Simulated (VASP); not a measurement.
# NaH (Fm-3m) in VASP: elastic constants with PBE

Aim: the elastic constants of NaH with PBE.

Program: VASP 6.6.1. These are calculated values, not measurements. Logs are shortened: lines on timing, memory, paths and dates and some standing lists are left out, and cuts for length are marked.

### 1 Starting point

The structure is cubic, space group Fm-3m (No. 225). Conventional cell: a = 4.880 Å, b = 4.880 Å, c = 4.880 Å, α = 90.00°, β = 90.00°, γ = 90.00°. Na (site symmetry m-3m) has 6 H at 2.44 Å as nearest neighbours. H (site symmetry m-3m) is surrounded by 6 Na at 2.44 Å.

### 2 Elastic constants, PBE

File INCAR:

```
  ALGO = Fast
  EDIFF = 1E-8
  ENCUT = 600
  GGA = PE
  IBRION = 6
  ISIF = 3
  ISMEAR = -1
  LASPH = T
  LCHARG = T
  LREAL = F
  LWAVE = F
  NBANDS = 11
  NELM = 100
  NFREE = 2
  NSW = 1
  POTIM = 0.015
  PREC = Accurate
  SIGMA = 0.1
```

File KPOINTS:

```
k-points
0
Gamma
  6 6 6
```

File POSCAR:

```
NaH
1.0
    0.0000000000      2.4400000000      2.4400000000
    2.4400000000      0.0000000000      2.4400000000
    2.4400000000      2.4400000000      0.0000000000
Na H
1 1
Direct
    0.0000000000      0.0000000000      0.0000000000
    0.5000000000      0.5000000000      0.5000000000
```

Potentials or basis: VASP PAW PBE potentials, release 64 (Na_pv, H).

Command:

```console
$ cat potpaw_PBE.64/Na_pv/POTCAR potpaw_PBE.64/H/POTCAR > POTCAR
$ mpirun -np 1 vasp_std > vasp.out
```

OUTCAR:

```text
EDIFF = 1E-8
   ENCUT = 600
   GGA = PE
   IBRION = 6
   ISIF = 3
   ISMEAR = -1
   LASPH = T
   LREAL = F
   NELM = 100
   NFREE = 2
   NSW = 1
   POTIM = 0.015
   PREC = Accurate

 ion  position               nearest neighbor table
   1  0.000  0.000  0.000-
   2  0.500  0.500  0.500-

  LATTYP: Found a face centered cubic cell.
 ALAT       =     4.8800000000

  Lattice vectors:

 A1 = (   0.0000000000,   2.4400000000,   2.4400000000)
 A2 = (   2.4400000000,   0.0000000000,   2.4400000000)
 A3 = (   2.4400000000,   2.4400000000,   0.0000000000)

Analysis of symmetry for initial positions (statically):
=====================================================================
 Subroutine PRICEL returns:
 Original cell was already a primitive cell.

 Routine SETGRP: Setting up the symmetry group for a
 face centered cubic supercell.

 Subroutine GETGRP returns: Found 48 space group operations
 (whereof 48 operations were pure point group operations)
 out of a pool of 48 trial point group operations.

The static configuration has the point symmetry O_h .

Analysis of symmetry for dynamics (positions and initial velocities):
=====================================================================
 Subroutine PRICEL returns:
 Original cell was already a primitive cell.

 Routine SETGRP: Setting up the symmetry group for a
 face centered cubic supercell.

 Subroutine GETGRP returns: Found 48 space group operations
 (whereof 48 operations were pure point group operations)
 out of a pool of 48 trial point group operations.

The dynamic configuration has the point symmetry O_h .

 Subroutine INISYM returns: Found 48 space group operations
 (whereof 48 operations are pure point group operations),
[... 349 lines left out ...]
     11      14.9686      0.00000
[... 309 lines left out ...]
 k-point    24 :       0.0000   -0.3333    0.3333
  band No.  band energies     occupation
      1     -23.4155      2.00000
      2     -23.4131      2.00000
      3     -23.3784      2.00000
      4      -1.4638      2.00000
      5       4.3930      0.00000
      6       4.5976      0.00000
      7      10.3344      0.00000
      8      10.8877      0.00000
      9      16.8102      0.00000
     10      19.6981      0.00000
     11      20.0253      0.00000

 [... further k-points ...]

------------------------ aborting loop because EDIFF is reached ----------------------------------------

  FORCE on cell =-STRESS in cart. coord.  units (eV):
  Direction    XX          YY          ZZ          XY          YZ          ZX
  --------------------------------------------------------------------------------------
  -------------------------------------------------------------------------------------
  Total       -0.1161220     -0.1173567     -0.1173567     -0.0000000      0.0000000      0.0000000
  in kB       -6.4036214     -6.4717077     -6.4717077     -0.0000000      0.0000000      0.0000000
  external PRESSURE =      -6.4490123 kB  Pullay stress =       0.0000000 kB
[... 17 lines left out ...]
  FREE ENERGIE OF THE ION-ELECTRON SYSTEM (eV)
  ---------------------------------------------------
  free  energy   TOTEN  =        -5.0863191519 eV

  energy  without entropy=       -5.0863191497  energy(sigma->0) =       -5.08631915

 INTERNAL STRAIN TENSORS FROM STRAINED CELLS
 ============================================

 INTERNAL STRAIN TENSOR FOR ION    1 for displacements in x,y,z  (eV/Angst):
          X           Y           Z          XY          YZ          ZX
  --------------------------------------------------------------------------------
  x     0.00000     0.00000    -0.00000     0.00000     0.00000    -0.00000
  y     0.00000    -0.00000     0.00000     0.00000    -0.00000     0.00000
  z     0.00000     0.00000     0.00000     0.00000     0.00000     0.00000

 INTERNAL STRAIN TENSORS FROM DISPLACED ATOMS
 ============================================

 INTERNAL STRAIN TENSOR FOR ION    1 for displacements in x,y,z  (eV/Angst):
          X           Y           Z          XY          YZ          ZX
  --------------------------------------------------------------------------------
  x     0.00000     0.00000     0.00000     0.00000     0.00000     0.00000
  y     0.00000     0.00000     0.00000     0.00000     0.00000     0.00000
  z     0.00000     0.00000     0.00000     0.00000     0.00000     0.00000

 INTERNAL STRAIN TENSOR FOR ION    2 for displacements in x,y,z  (eV/Angst):
          X           Y           Z          XY          YZ          ZX
  --------------------------------------------------------------------------------
  x     0.00000     0.00000     0.00000     0.00000     0.00000     0.00000
  y     0.00000     0.00000     0.00000     0.00000     0.00000     0.00000
  z     0.00000     0.00000     0.00000     0.00000     0.00000     0.00000

 Eigenvectors and eigenvalues of the dynamical matrix
 ----------------------------------------------------

   1 f  =   14.041703 THz    88.226623 2PiTHz  468.380803 cm-1    58.071792 meV
             X         Y         Z           dx          dy          dz
      0.000000  0.000000  0.000000     0.203593   -0.037536   -0.000000
      2.440000  2.440000  2.440000    -0.962120    0.177385    0.000000
[... 21 lines left out ...]
   6 f/i=    0.040999 THz     0.257602 2PiTHz    1.367565 cm-1     0.169556 meV
             X         Y         Z           dx          dy          dz
      0.000000  0.000000  0.000000    -0.966427   -0.150304    0.023846
      2.440000  2.440000  2.440000    -0.204504   -0.031806    0.005046

--------------------------------------------------------------------------------------------------------

 ELASTIC MODULI CONTR FROM IONIC RELAXATION (kBar)
 Direction    XX          YY          ZZ          XY          YZ          ZX
 --------------------------------------------------------------------------------
 XX           0.0000      0.0000      0.0000      0.0000      0.0000      0.0000
 YY           0.0000      0.0000      0.0000      0.0000      0.0000      0.0000
 ZZ           0.0000      0.0000      0.0000      0.0000      0.0000      0.0000
 XY           0.0000      0.0000      0.0000      0.0000      0.0000      0.0000
 YZ           0.0000      0.0000      0.0000      0.0000      0.0000      0.0000
 ZX           0.0000      0.0000      0.0000      0.0000      0.0000      0.0000
 --------------------------------------------------------------------------------

 TOTAL ELASTIC MODULI (kBar)
 Direction    XX          YY          ZZ          XY          YZ          ZX
 --------------------------------------------------------------------------------
 XX         380.1500    107.2298    107.2298     -0.0000      0.0000      0.0000
 YY         107.2298    380.1500    107.2298     -0.0000      0.0000      0.0000
 ZZ         107.2298    107.2298    380.1500      0.0000     -0.0000     -0.0000
 XY          -0.0000     -0.0000      0.0000    220.6777      0.0000      0.0000
 YZ           0.0000      0.0000     -0.0000      0.0000    220.6777      0.0000
 ZX           0.0000      0.0000     -0.0000      0.0000      0.0000    220.6777
 --------------------------------------------------------------------------------
```

OSZICAR:

```text
N       E                     dE             d eps       ncg     rms          rms(c)
DAV:   1     0.349411159385E+02    0.34941E+02   -0.49223E+03   352   0.811E+02
DAV:   2    -0.419879286859E+01   -0.39140E+02   -0.38337E+02   372   0.194E+02
DAV:   3    -0.550366480683E+01   -0.13049E+01   -0.13036E+01   430   0.328E+01
[... 234 lines left out ...]
RMM:   4    -0.508631756470E+01   -0.28886E-05   -0.30340E-05   687   0.419E-02    0.342E-03
RMM:   5    -0.508631899979E+01   -0.14351E-05   -0.63897E-06   669   0.175E-02    0.536E-04
RMM:   6    -0.508631912097E+01   -0.12119E-06   -0.11475E-06   681   0.848E-03    0.114E-04
RMM:   7    -0.508631914765E+01   -0.26679E-07   -0.26530E-07   621   0.363E-03    0.132E-04
RMM:   8    -0.508631915188E+01   -0.42256E-08   -0.45264E-08   586   0.159E-03
  17 F= -.50863192E+01 E0= -.50863192E+01  d E =-.219636E-08
```

It took 1.7 min on 1 thread of Intel Xeon 6975P-C (Granite Rapids), shared host; peak memory 0.18 GiB.

Results:

| Property | Result |
| --- | --- |
| Elastic constants C11, C12, C44 | 37, 10, 22 GPa |
| Voigt bulk modulus | 19 GPa |
| Highest phonon frequency at Γ, LO-TO splitting left out | 468 cm⁻¹ |

Phonon frequencies in cm⁻¹ (negative: imaginary):
```
              q point           frequencies
(0.000, 0.000, 0.000)  -1 -1 -1 468 468 468
```

Elastic tensor in Voigt notation (GPa, in the Cartesian axes of the cell as first typed):
```
37 10 10  0  0  0
10 37 10  0  0  0
10 10 37  0  0  0
 0  0  0 22  0  0
 0  0  0  0 22  0
 0  0  0  0  0 22
```

Clamped-ion elastic tensor (GPa):
```
37 10 10  0  0  0
10 37 10  0  0  0
10 10 37  0  0  0
 0  0  0 22  0  0
 0  0  0  0 22  0
 0  0  0  0  0 22
```

Pressure term: the cell is under a tension of 0.65 GPa (a pressure of −0.65 GPa), the mean of the first three numbers on OUTCAR's first "in kB" line. That line isn't among those quoted here. By the convention of its IBRION = 6 tables, VASP leaves the pressure out of the nine constants of the upper-left block (C11, C12, …, C33). The slopes of stress against strain, which give the moduli and decide stability, include it. So 0.65 GPa was taken from those nine, and the others, such as C44, are unchanged. That makes C11 37 GPa in place of 38, and the Voigt bulk modulus 19 GPa in place of 20. The table in the OUTCAR excerpt is as VASP printed it.

Caveat: the k mesh is coarse (spacing up to 0.37 Å⁻¹), so the values aren't converged.
